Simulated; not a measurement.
Relaxed sheet of TePtS (a trial structure of the 1T type), cell area A = 12.271 Å²:

```yaml
crystal:
  lattice:
    - [3.76418, 0.00000, 0.00000]
    - [-1.88209, 3.25988, 0.00000]
    - [0.00000, 0.00000, 32.00000]
  periodic: [true, true, false]
  atoms:
    - { symbol: Pt, position: [0.00000, 0.00000, 0.50271] }
    - { symbol: S, position: [0.33333, 0.66667, 0.54024] }
    - { symbol: Te, position: [0.66667, 0.33333, 0.45705] }
```

Theory: DFT PBE+D3(BJ), scalar-relativistic, plane waves, PAW. Plane waves to 420 eV, a k mesh through Γ of 9×9×1 on the computed 3-atom cell and Gaussian smearing (0.02 eV); no spin polarisation. The sheet is isolated along c (Coulomb cut-off).

Under strain along x with y held, atoms relaxed, stress positive in compression; ΔE is the free energy at this smearing, of which the stress is the derivative:

| strain (%) | σxx (N/m) | σyy (N/m) | ΔE (meV/cell) | thickness (Å) |
| --- | --- | --- | --- | --- |
| -2 | 1.320 | 0.353 | 10.06 | 2.707 |
| +2 | -1.269 | -0.327 | 9.90 | 2.619 |

Task: Which in-plane elastic constants follow from the stresses?

Result: Central differences over Δε = 0.04 give C11 = 64.7 N/m from the stress along the strain and C12 = 17.0 N/m from the stress across it. The sheet is hexagonal, so C22 = C11: Poisson's ratio is C12/C11 = 0.26, Young's modulus (C11² − C12²)/C11 = 60 N/m and the shear modulus (C11 − C12)/2 = 23.9 N/m.

Task: Do the energies agree?

Result: The second difference [ΔE(−ε) + ΔE(+ε)]/(A·ε²) = (10.06 + 9.90) meV/(12.271 Å² × 0.0004) × 16.02 N/m per eV/Å² = 65.1 N/m should equal C11 = 64.7 N/m; they differ by 0.6 %, so the two routes agree. The stress in compression and in tension differ in size because of the third-order constants.

Task: The unstrained thickness between the outer atoms is 2.662 Å. How does it respond?

Result: d ln t/dε = (2.619 − 2.707)/(2.662 × 0.04) = -0.83: the sheet thins as it is stretched, as its bonds turn towards the plane.

Task: The gap on the k mesh is 0.712 eV at −2 %, 0.867 eV unstrained and 0.875 eV at +2 %. What is its slope?

Result: On the stretched side 4 meV a percent, on the compressed side 78 meV a percent. The slopes differ in sign or size, which suggests that different band extrema set the gap on the two sides.

Wall-clock times with 3 atoms in the input, where recorded: PBE+D3(BJ) cell relaxation, 40 s; PBE+D3(BJ) relaxation (3 runs), 59 to 70 s each. They ran on one thread (processor not recorded). The times give a sense of scale, and aren't a controlled comparison. The program was a development build.
